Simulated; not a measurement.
# Electric field gradients in MoS2

The cell is a Materials Project structure (computed, not necessarily an observed phase), ions relaxed with PBE at fixed cell.

Space group P6_3/mmc (No. 194); a = 3.1854, c = 13.1784 Å, γ = 120.00°.

```csv
site,Wyckoff,site symmetry,x,y,z
Mo,2b,-6m2,0.0000,0.0000,0.2500
S,4f,3m.,0.3333,0.6667,0.3684
```

One atom of each set is listed.

Level of theory: DFT, LDA, plane waves and PAW, scalar-relativistic, collinear spin, 420 eV cutoff, Γ-centred 11×11×3 k-points, Fermi–Dirac smearing 0.02 eV. Start moments as typed (μB): 2 on each Mo, none on the rest.

V_zz is the principal component of the electric field gradient with the largest magnitude, η = (V_xx − V_yy)/V_zz and C_Q = eQV_zz/h.

Mo-97: I = 5/2, Q = 255.0 mb; S-33: I = 3/2, Q = -69.40 mb. Nuclear quadrupole moments: year-2017 set (Pyykkö).

```csv
site,atoms,first shell,V_zz (10²¹ V/m²),η,C_Q (MHz)
Mo,2,6 S at 2.41 Å,-7.75,0.00,-47.8
S,4,3 Mo at 2.41 Å,-5.62,0.00,9.44
```

An axis of threefold or higher order runs through Mo and S, so V_zz lies along it and η is zero.

At this cell the LDA pressure is -6 GPa, so with LDA the cell would shrink if it were relaxed. The largest force is 0.5 eV/Å, so the atoms aren't at the calculated equilibrium and relaxing them would move these values. Without spin–orbit coupling (the program notes it for Mo) the gradients can shift by some per cent, and by up to a factor of two, as the program warns. The start moments die out, and the run ends without spin.

Hardware: 4 threads of Intel Xeon Platinum 8259CL CPU @ 2.50GHz (Skylake/Cascade Lake) (x86_64; 16 cores open to the job, memory cap 10.0 GiB, no GPU), a shared host with a load of 0.6 a core. Wall time 7.8 s, CPU time 26 s, peak memory 0.65 GiB.
